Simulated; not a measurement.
## Levels of theory for In4As3N (ordering on wurtzite)

All numbers come from an electronic-structure code. The cell comes from a prototype generator: it can be a known phase or a hypothetical one. No magnetic order is allowed.

The cell is In4As3N, ordered on the wurtzite lattice (Pm) with 8 atoms a cell; cell and atoms were relaxed with r2SCAN. Space group Pm (No. 6), monoclinic; conventional cell a = 6.740 Å, b = 4.100 Å, c = 7.157 Å, β = 90.4°, 24.72 Å³ an atom. N has 4 In at 2.19–2.34 Å; As has 4 In at 2.62–2.73 Å; As has 4 In at 2.58–2.68 Å; As has 4 In at 2.57–2.62 Å; In has 1 N at 2.19 Å and 3 As at 2.60–2.61 Å; In has 4 As at 2.57–2.62 Å; In has 2 N at 2.34 Å and 2 As at 2.68–2.73 Å; In has 1 N at 2.21 Å and 3 As at 2.62–2.65 Å.

```cif
data_structure
_symmetry_space_group_name_H-M 'Pm'
_symmetry_Int_Tables_number 6
_cell_length_a 6.7396
_cell_length_b 4.0999
_cell_length_c 7.1566
_cell_angle_alpha 90.000
_cell_angle_beta 90.390
_cell_angle_gamma 90.000
_cell_volume 197.74
loop_
_atom_site_label
_atom_site_type_symbol
_atom_site_symmetry_multiplicity
_atom_site_Wyckoff_symbol
_atom_site_fract_x
_atom_site_fract_y
_atom_site_fract_z
_atom_site_occupancy
N1 N 1 a 0.99342 0.00000 0.33342 1
As1 As 1 b 0.00360 0.50000 0.83924 1
As2 As 1 b 0.49681 0.50000 0.18144 1
As3 As 1 a 0.50710 0.00000 0.64806 1
In1 In 1 a 0.31786 0.00000 0.32991 1
In2 In 1 b 0.39194 0.50000 0.83474 1
In3 In 1 b 0.89351 0.50000 0.20505 1
In4 In 1 a 0.89577 0.00000 0.62814 1
```

On this one geometry the levels give:

| level | k mesh | gap (eV) | kind | edges | least direct gap (eV) |
| --- | --- | --- | --- | --- | --- |
| PBE | 4×6×4 | none (overlap 0.06) | – | – | – |
| PBE+SOC | 4×6×4 | none (overlap 0.05) | – | – | – |
| r2SCAN | 4×6×4 | none (overlap 0.02) | – | – | – |
| HSE06 | 2×4×2 | 0.14 | indirect | B–Γ (0.50) → Γ–Z (0.20) | 0.34 |

All runs use a smearing of 0.02 eV.
Wave cutoffs: 420 eV, 500 eV (r2SCAN).
Points off the special ones are mesh points or PBE's searched band edges, reused at the other levels.

With HSE06 the valence top lies at B–Γ (0.50 of the way from B) and the conduction bottom at Γ–Z (0.20 of the way from Γ), 0.14 eV higher; the smallest vertical gap, at B–Γ (0.50 of the way from B), is 0.34 eV. With PBE+SOC the bands overlap by 0.05 eV (counted from 1, band 102 peaks at Y₂–Γ (0.50 of the way from Y₂) and band 103 bottoms out at Γ–Z (0.20 of the way from Γ)): no gap.

The levels disagree on the kind of gap: indirect with HSE06; no gap with PBE, PBE+SOC, r2SCAN.

Only the levels marked +SOC include spin-orbit coupling.

Gaps or overlaps of about a tenth of an eV are at the limit of these meshes: between the points read a gap can be smaller or closed.

The meshes of the hybrids are coarse, so their gaps aren't converged to the digits shown.

Cost: 6 timed runs behind this (inputs of 8 atoms) took 39 s to 2.9 min of wall time each (median 81 s), on 2 threads of AMD EPYC 7R13 (Zen 3), plus one NVIDIA H100 GPU for 2 of the runs. Among them: r2SCAN single point, 43 s on 2 threads; PBE band structure, 43 s on 2 threads; HSE06 single point, 2 min on one NVIDIA H100 GPU, with 2 threads; r2SCAN relaxation, 2.7 min on 2 threads; PBE relaxation, 2.9 min on 2 threads. Launch command of the longest: `dft run input.yaml --threads 2 --pin off --max-ram 29491MiB --backend cpu --events-out ev --progress --plain --runs-dir out`. Each time covers all that its run computed. The hosts were shared with other jobs. The program was a development build.
